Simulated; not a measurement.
The calculation used DFT PBE, scalar-relativistic, plane waves, PAW. Each cell gets a short relaxation within its symmetry: 420 eV, a coarse mesh through Γ, smearing of 0.2 eV, at most 16 steps to 0.08 eV/Å and 0.8 GPa. No spin polarisation. Energies are free energies per atom, good to about 0.1 eV/atom between metallic cells, end volumes are rough, and groups of ends are read at 0.1 Å.

Two unrelaxed guesses for SiB6:

Cell 1.

```xyz
7
Lattice="-2.2184 2.2184 3.4551 2.2184 -2.2184 3.4551 2.2184 2.2184 -3.4551" Properties=species:S:1:pos:R:3 pbc="T T T"
Si    0.0000    0.0000    6.3599
B     0.9784    0.9784    4.7935
B     1.2400    1.2400    1.3384
B    -0.9784    0.9784    4.7935
B     0.9784   -0.9784    4.7935
B     0.0000    2.2184    2.4445
B     2.2184    0.0000    2.4445
```

Cell 2.

```xyz
7
Lattice="4.1889 0.0000 0.0000 0.0000 4.1889 0.0000 0.0000 0.0000 4.1889" Properties=species:S:1:pos:R:3 pbc="T T T"
Si    2.0945    2.0945    2.0945
B     2.9655    0.0000    0.0000
B     1.2234    0.0000    0.0000
B     0.0000    2.9655    0.0000
B     0.0000    1.2234    0.0000
B     0.0000    0.0000    2.9655
B     0.0000    0.0000    1.2234
```

Q: Compare their energies before and after the relaxation.

A: As given, cell 2 is lower by 0.81 eV/atom. Relaxed, cell 2 is lower by 0.28 eV/atom, so the order holds. Cell 1 goes from I4mm at 9.7 Å³/atom to I4mm at 9.5 Å³/atom and gains 0.56 eV/atom. Cell 2 goes from Pm-3m at 10.5 Å³/atom to Pm-3m at 10.1 Å³/atom and gains 0.03 eV/atom. The closest pair in cell 1 goes from B–B at 1.93 Å to B–B at 1.67 Å. The closest pair in cell 2 goes from B–B at 1.73 Å to B–B at 1.66 Å. At the end: counting B atoms around Si (those within 1.25 times the shortest such distance or 1.15 times the sum of covalent radii; a plus sign parts nearer from farther groups; the shortest distance is added where it is long for a bond), cell 1 has Si 4+4 and cell 2 has Si 24 from 3.0 Å. Cell 1 holds B–B nets (shortest 1.67 Å); cell 2 holds B–B bonds in all directions (shortest 1.66 Å).

Weakly bound directions are ill-defined at this level, which has no dispersion term (I4mm), and this can change margins and order among such cells.

Time and hardware: of two of the runs behind this (PBE cell relaxation; inputs of 7 atoms), the shorter took 6.2 s of wall time and the longer 45 s, on one thread of Intel Xeon at 2.7 GHz. Launch command: `dft run input.yaml --threads 1 --pin off --max-ram 2560MiB --backend cpu --events-out ev --progress --plain --runs-dir out`. The hosts were shared with other jobs. The program was a development build.
